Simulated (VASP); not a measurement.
The system is CuO.

```
CELL_PARAMETERS angstrom
2.55255 0.00000 0.00000
0.00000 2.55255 0.00000
0.00000 0.00000 2.55255
ATOMIC_POSITIONS crystal
Cu 0.00000 0.00000 0.00000
O 0.50000 0.50000 0.50000
```

Measurements of this composition are mostly on another form, of space group No. 15.

* Program: VASP 6.6.1
* Task: relaxation of cell and atoms
* Functional: MS2
* Potentials or basis: VASP PAW PBE potentials, release 64 (Cu, O)
* Cutoff: 600 eV
* k mesh: 10 × 10 × 10
* Occupations: gaussian, width 0.05 eV
* Spin: no spin polarisation

At the start: pressure 8.2 GPa; volume 8.32 Å³/atom.

Problem. Where does the relaxation end?

Solution. Over 4 steps the energy falls by 10.2 meV/atom and the volume is 8.68 Å³/atom (+4.3 %); space group Pm-3m (No. 221, to 0.05 Å).

The path:
```csv
step,energy change (eV),largest force (eV/Å),pressure (GPa),volume (Å³)
1,0.0000,0.0000,8.19,16.63
2,-0.0186,0.0000,-3.21,17.68
3,-0.0206,0.0000,-0.68,17.42
4,-0.0204,0.0000,-0.09,17.35
```

Final structure:
```yaml
crystal:
  lattice:
    - [2.58897, 0.00000, 0.00000]
    - [0.00000, 2.58897, 0.00000]
    - [0.00000, 0.00000, 2.58897]
  atoms:
    - { symbol: Cu, position: [0.00000, 0.00000, 0.00000] }
    - { symbol: O, position: [0.50000, 0.50000, 0.50000] }
```

Caveat: the PAW data sets were made with another functional, which shifts forces and pressure a little; an odd number of electrons without spin polarisation forces a metal; a magnetic or distorted state may lie lower; the run has no spin polarisation.

Cost: the MS2 cell relaxation behind this (2 atoms in its input) took 2.2 min on one MPI rank of Intel Xeon Platinum 8259CL (Skylake/Cascade Lake). Command: `mpirun -np 1 vasp_std > vasp.out`. The host was shared with other jobs, which can slow a run.
